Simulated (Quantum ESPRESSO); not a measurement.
# BN, zinc blende or diamond type, strained in the (001) plane, stepped through biaxial strain in the plane, part 5 of 6

Aim: how the results for BN, zinc blende or diamond type, strained in the (001) plane change with biaxial strain in the plane.

Quantum ESPRESSO 7.5; plane-wave DFT, PBE, GBRV ultrasoft pseudopotentials.

So far. Step 9 (Relaxing cell and ions, 3 %):  The last row is no step: it is a fresh SCF in the final cell with a new plane-wave basis, +1 meV from the row before.

**10. Ground state, 3 %**

Input file m7.scf.in:

```
&control
  prefix = 'm7.scf'
  outdir = './out'
  pseudo_dir = './pseudo'
  calculation = 'scf'
  tprnfor = .true.
/
&system
  ibrav = 0
  nat = 4
  ntyp = 2
  ecutwfc = 40
  ecutrho = 200
  occupations = 'fixed'
  nbnd = 12
/
&electrons
  conv_thr = 1e-09
  mixing_beta = 0.6
  electron_maxstep = 120
/
ATOMIC_SPECIES
  B   10.8100  b_pbe_v1.4.uspp.F.UPF
  N   14.0070  n_pbe_v1.2.uspp.F.UPF
CELL_PARAMETERS angstrom
  2.63921177800000 0.00000000000000 0.00000000000000
  0.00000000000000 2.63921177800000 0.00000000000000
  0.00000000000000 0.00000000000000 3.57628831900000
ATOMIC_POSITIONS crystal
  B   0.000000000000 0.000000000000 0.000000000000
  N   0.500000000000 0.000000000000 0.249997921000
  B   0.500000000000 0.500000000000 0.500000000000
  N   0.000000000000 0.500000000000 0.750002079000
K_POINTS automatic
  8 8 6 0 0 0
```

Launch:

```console
$ OMP_NUM_THREADS=1 mpirun -n 4 pw.x -nk 4 -in m7.scf.in > m7.scf.out
```

Log:

```text
[banner, memory and clock lines left out]
Program PWSCF v.7.5 starts
[...]
Message from routine setup:
[...]
number of electrons       =        16.00
     number of Kohn-Sham states=           12
     kinetic-energy cutoff     =      40.0000  Ry
     charge density cutoff     =     200.0000  Ry
[...]
number of k points=    60
[...]
Dense  grid:     7999 G-vectors     FFT dimensions: (  24,  24,  32)
[...]
Starting wfcs are   16 randomized atomic wfcs
[...]
estimated scf accuracy    <       0.42184192 Ry
[...]
estimated scf accuracy    <       0.08618263 Ry
[...]
estimated scf accuracy    <       0.00432969 Ry
[...]
estimated scf accuracy    <       0.00120777 Ry
[...]
estimated scf accuracy    <       0.00057791 Ry
[...]
estimated scf accuracy    <       0.00000098 Ry
[...]
estimated scf accuracy    <       0.00000123 Ry
[...]
estimated scf accuracy    <       0.00000007 Ry
[...]
estimated scf accuracy    <          4.1E-09 Ry
[...]
highest occupied, lowest unoccupied level (ev):    10.5872   14.3030
!    total energy              =     -53.41256815 Ry
     estimated scf accuracy    <          1.0E-11 Ry
[...]
one-electron contribution =       7.89365512 Ry
     hartree contribution      =       7.41077109 Ry
     xc contribution           =     -16.94782914 Ry
     ewald contribution        =     -51.76916522 Ry
     convergence has been achieved in  10 iterations
[...]
Total force =     0.000019     Total SCF correction =     0.000000
[...]
```

Wall time 2.5 s (4 MPI ranks of Arm Neoverse V2, shared host); peak memory 0.23 GiB.

This step gave:

* free energy: -726.7150 eV
* conduction bottom, on the run's zero: 14.30 eV
* gap by band count: 3.716 eV

**11. Complex bands with pwcond.x, 3 %**

Input file m7.cbs.in:

```
&inputcond
  outdir = './out'
  prefixl = 'm7.scf'
  band_file = 'm7.cbs'
  ikind = 0
  ewind = 4.0
  epsproj = 1e-05
  nz1 = 7
  energy0 = 7.05
  denergy = -0.15
/
3
  0.00000000 0.00000000 1.00000000
  0.50000000 0.00000000 1.00000000
  0.50000000 0.50000000 1.00000000
55
```

Launch:

```console
$ OMP_NUM_THREADS=1 mpirun -n 4 pwcond.x -in m7.cbs.in > m7.cbs.out
```

Log:

```text
[banner, memory and clock lines left out]
Program PWCOND v.7.5 starts
[citation notice left out]

[...]
./out/m7.scf.save/

     IMPORTANT: XC functional enforced from input :
     Exchange-correlation= PBE
                           (   1   4   3   4   0   0   0)
     Any further DFT definition will be discarded
     Please, verify this is what you really want

     Reading collected, re-writing distributed wavefunctions

===== INPUT FILE containing the left lead =====

     GEOMETRY:

     lattice parameter (alat)  =       4.9874  a.u.
[...]
-0.3562181   0.0000000   6.9000000
 Left moving states:
   k1(2pi/a)   k2(2pi/a)   E-Ef (eV)
   0.3562181  -0.0000000   6.9000000
[... further energies and points left out ...]
---  E-Ef =   -0.9000000  k =    0.5000000   0.5000000
---  ie =         54  ik =          3
 Nchannels of the left tip =            0
 Right moving states:
   k1(2pi/a)   k2(2pi/a)   E-Ef (eV)
 Left moving states:
   k1(2pi/a)   k2(2pi/a)   E-Ef (eV)

---  E-Ef =   -1.0500000  k =    0.5000000   0.5000000
---  ie =         55  ik =          3
 Nchannels of the left tip =            0
 Right moving states:
   k1(2pi/a)   k2(2pi/a)   E-Ef (eV)
 Left moving states:
   k1(2pi/a)   k2(2pi/a)   E-Ef (eV)

[...]
```

It took 17 s on 4 MPI ranks; peak memory 0.22 GiB.

K across = (0, 0) in the cell's reciprocal vectors; values within 0.0025 1/Å of each other count once, columns are sorted by size at each energy, a dash where no further value was kept. Table of Im kz of the slowest decaying states by energy, zero at the highest filled level of the SCF mesh:

```
energy (eV)  decay 1 (Å⁻¹)  decay 2 (Å⁻¹)  decay 3 (Å⁻¹)
      -1.05          0.947           2.18           2.25
      -0.90          0.932           2.17           2.24
      -0.60          0.902           2.15           2.22
      -0.45          0.887           2.14           2.21
      -0.15          0.179          0.856           2.12
       0.00          0.028          0.227           0.84
       0.30          0.197          0.296          0.807
       0.45          0.238          0.323          0.791
       0.75          0.301          0.367          0.756
       0.90          0.326          0.385          0.738
       1.20          0.369          0.417          0.701
       1.35          0.387           0.43          0.682
       1.65          0.419          0.453          0.641
       1.80          0.433          0.463          0.619
       1.95          0.446          0.472          0.596
       2.25          0.468          0.487          0.547
       2.40          0.478          0.494          0.521
       2.70          0.462          0.495          0.504
       2.85          0.428          0.503          0.508
       3.15           0.35          0.514              -
       3.30          0.302          0.517          0.521
       3.60          0.161          0.519          0.531
       3.75           0.52          0.535           1.48
       4.05          0.519          0.541           1.40
       4.20          0.518          0.543           1.36
       4.35          0.516          0.545           1.32
       4.65          0.511          0.547           1.24
       4.80          0.507          0.548           1.20
       5.10          0.499          0.547           1.12
       5.25          0.493          0.547           1.08
       5.55          0.481          0.543           1.00
       5.70          0.473          0.541          0.962
       6.00          0.457          0.536           0.88
       6.15          0.447          0.532          0.837
       6.45          0.426          0.524          0.752
       6.60          0.414          0.519          0.708
       6.90          0.386          0.509          0.617
       7.05           0.37          0.504          0.569
```

**12. Variable-cell relaxation, 4 %**

Input file m8.relax.in:

```
&control
  prefix = 'm8.relax'
  outdir = './out'
  pseudo_dir = './pseudo'
  nstep = 40
  forc_conv_thr = 0.001
  calculation = 'vc-relax'
/
&system
  ibrav = 0
  nat = 4
  ntyp = 2
  ecutwfc = 50
  ecutrho = 250
  occupations = 'fixed'
/
&electrons
  conv_thr = 1e-10
  mixing_beta = 0.6
  electron_maxstep = 120
/
&ions
/
&cell
  cell_dofree = 'z'
  press_conv_thr = 0.3
/
ATOMIC_SPECIES
  B   10.8100  b_pbe_v1.4.uspp.F.UPF
  N   14.0070  n_pbe_v1.2.uspp.F.UPF
CELL_PARAMETERS angstrom
  2.66483519328000 0.00000000000000 0.00000000000000
  0.00000000000000 2.66483519328000 0.00000000000000
  0.00000000000000 0.00000000000000 3.62359771600000
ATOMIC_POSITIONS crystal
  B   0.000000000000 0.000000000000 0.000000000000
  N   0.500000000000 0.000000000000 0.249999176900
  B   0.500000000000 0.500000000000 0.500000000000
  N   0.000000000000 0.500000000000 0.750000823100
K_POINTS automatic
  8 8 6 0 0 0
```

Launch:

```console
$ OMP_NUM_THREADS=1 mpirun -n 4 pw.x -nk 4 -in m8.relax.in > m8.relax.out
```

Log:

```text
[banner, memory and clock lines left out]
Program PWSCF v.7.5 starts
[...]
Message from routine setup:
[...]
number of electrons       =        16.00
     number of Kohn-Sham states=            8
     kinetic-energy cutoff     =      50.0000  Ry
     charge density cutoff     =     250.0000  Ry
[...]
number of k points=    60
[...]
Dense  grid:    11619 G-vectors     FFT dimensions: (  25,  25,  36)
[...]
Starting wfcs are   16 randomized atomic wfcs
[...]
estimated scf accuracy    <       0.42024513 Ry
[...]
estimated scf accuracy    <       0.06791870 Ry
[...]
estimated scf accuracy    <       0.00946949 Ry
[...]
estimated scf accuracy    <       0.01324877 Ry
[...]
estimated scf accuracy    <       0.00115195 Ry
[...]
estimated scf accuracy    <       0.00939629 Ry
[...]
estimated scf accuracy    <       0.00050710 Ry
[...]
estimated scf accuracy    <       0.00000944 Ry
[...]
estimated scf accuracy    <       0.00000733 Ry
[...]
estimated scf accuracy    <       0.00000162 Ry
[...]
estimated scf accuracy    <       0.00000184 Ry
[...]
estimated scf accuracy    <       0.00000078 Ry
[...]
estimated scf accuracy    <          2.0E-09 Ry
[...]
estimated scf accuracy    <       0.00000001 Ry
[...]
estimated scf accuracy    <          2.3E-09 Ry
[...]
estimated scf accuracy    <          1.5E-10 Ry
[...]
highest occupied level (ev):    10.0714
!    total energy              =     -53.40594218 Ry
     estimated scf accuracy    <          6.0E-11 Ry
[...]
one-electron contribution =       7.12111924 Ry
     hartree contribution      =       7.53712856 Ry
     xc contribution           =     -16.85423182 Ry
     ewald contribution        =     -51.20995817 Ry
     convergence has been achieved in  17 iterations
[...]
Total force =     0.000013     Total SCF correction =     0.000000
[...]
estimated scf accuracy    <       0.00010272 Ry
[...]
estimated scf accuracy    <       0.00001103 Ry
[...]
estimated scf accuracy    <       0.00000068 Ry
[...]
estimated scf accuracy    <       0.00000011 Ry
[...]
estimated scf accuracy    <       0.00000001 Ry
[...]
estimated scf accuracy    <          8.8E-09 Ry
[...]
highest occupied level (ev):    10.4677
!    total energy              =     -53.40709495 Ry
     estimated scf accuracy    <          3.5E-11 Ry
[...]
one-electron contribution =       7.59551831 Ry
     hartree contribution      =       7.45556848 Ry
     xc contribution           =     -16.90728034 Ry
     ewald contribution        =     -51.55090140 Ry
     convergence has been achieved in   7 iterations
[...]
Total force =     0.000003     Total SCF correction =     0.000000
[...]
estimated scf accuracy    <       0.00000062 Ry
[...]
estimated scf accuracy    <       0.00000006 Ry
[...]
estimated scf accuracy    <          3.9E-09 Ry
[...]
estimated scf accuracy    <          4.8E-10 Ry
[...]
estimated scf accuracy    <          4.5E-11 Ry
[...]
estimated scf accuracy    <          2.2E-11 Ry
[...]
highest occupied level (ev):    10.4364
!    total energy              =     -53.40710302 Ry
     estimated scf accuracy    <          1.8E-13 Ry
[...]
one-electron contribution =       7.55773733 Ry
     hartree contribution      =       7.46208081 Ry
     xc contribution           =     -16.90311286 Ry
     ewald contribution        =     -51.52380829 Ry
     convergence has been achieved in   7 iterations
[...]
Total force =     0.000000     Total SCF correction =     0.000000
[...]
number of electrons       =        16.00
     number of Kohn-Sham states=            8
     kinetic-energy cutoff     =      50.0000  Ry
     charge density cutoff     =     250.0000  Ry
[...]
number of k points=    60
[...]
Dense  grid:    11393 G-vectors     FFT dimensions: (  25,  25,  36)
[...]
Starting wfcs are   16 randomized atomic wfcs
[...]
estimated scf accuracy    <       0.41369583 Ry
[...]
estimated scf accuracy    <       0.05560127 Ry
[...]
estimated scf accuracy    <       0.00798508 Ry
[...]
estimated scf accuracy    <       0.01051688 Ry
[...]
estimated scf accuracy    <       0.00055149 Ry
[...]
estimated scf accuracy    <       0.00277543 Ry
[...]
estimated scf accuracy    <       0.00033884 Ry
[...]
estimated scf accuracy    <       0.00000978 Ry
[...]
estimated scf accuracy    <       0.00001308 Ry
[...]
estimated scf accuracy    <       0.00000821 Ry
[...]
estimated scf accuracy    <       0.00000005 Ry
[...]
estimated scf accuracy    <       0.00000027 Ry
[...]
estimated scf accuracy    <          3.2E-09 Ry
[...]
estimated scf accuracy    <          9.7E-10 Ry
[...]
estimated scf accuracy    <          3.7E-10 Ry
[...]
estimated scf accuracy    <          9.4E-12 Ry
[...]
estimated scf accuracy    <          6.6E-12 Ry
[...]
highest occupied level (ev):    10.4368
!    total energy              =     -53.40704678 Ry
     estimated scf accuracy    <          6.1E-14 Ry
[...]
one-electron contribution =       7.55783534 Ry
     hartree contribution      =       7.46204993 Ry
     xc contribution           =     -16.90312375 Ry
     ewald contribution        =     -51.52380829 Ry
     convergence has been achieved in  18 iterations
[...]
Total force =     0.000001     Total SCF correction =     0.000000
[...]
```

Elapsed: 9.4 s, on 4 MPI ranks; peak memory 0.25 GiB.

The steps of the relaxation:

```csv
step,energy less that of the first step (eV),largest force (eV/Å),volume (Å³)
1,0.0000,0.0002,25.73
2,-0.0157,0.0001,25.24
3,-0.0158,0.0000,25.28
4,-0.0150,0.0000,25.28
```

```
conventional cell, symmetrised  before  after  change
                         a (Å)   2.665  2.665  -0.0 %
                         b (Å)   2.665  2.665  -0.0 %
                         c (Å)   3.624  3.560  -1.7 %
              volume (Å³/atom)    6.43   6.32  -1.7 %
```

Final coordinates:

```cif
data_structure
_symmetry_space_group_name_H-M 'P 1'
_symmetry_Int_Tables_number 1
_cell_length_a 2.6648
_cell_length_b 2.6648
_cell_length_c 3.5602
_cell_angle_alpha 90.000
_cell_angle_beta 90.000
_cell_angle_gamma 90.000
_cell_volume 25.28
loop_
_atom_site_label
_atom_site_type_symbol
_atom_site_fract_x
_atom_site_fract_y
_atom_site_fract_z
_atom_site_occupancy
B1 B 0.00000 0.00000 0.00000 1
N2 N 0.50000 0.00000 0.25000 1
B3 B 0.50000 0.50000 0.50000 1
N4 N 0.00000 0.50000 0.75000 1
```

 The last row is no step: it is a fresh SCF in the final cell with a new plane-wave basis, +1 meV from the row before.

This step gave:

- free energy: -726.6399 eV
- valence top, on the run's zero: 10.44 eV

(Part 5 of 6 ends here.)

[Logs are printed without paths, hosts, clocks, repeated set-up lines and the standing remarks that a program may print on its own settings, such as how far it seeks lower states.]

[Hosts, paths, dates, database ids (printed as entryN), source tags and the programs' standing remarks are cut or masked in the printed files.]

[Maps of the electrostatic potential energy from the unnamed code leave out the sawtooth potential of an applied field or a dipole correction, so their vacuum need not be flat; planar profiles and work functions include it.]
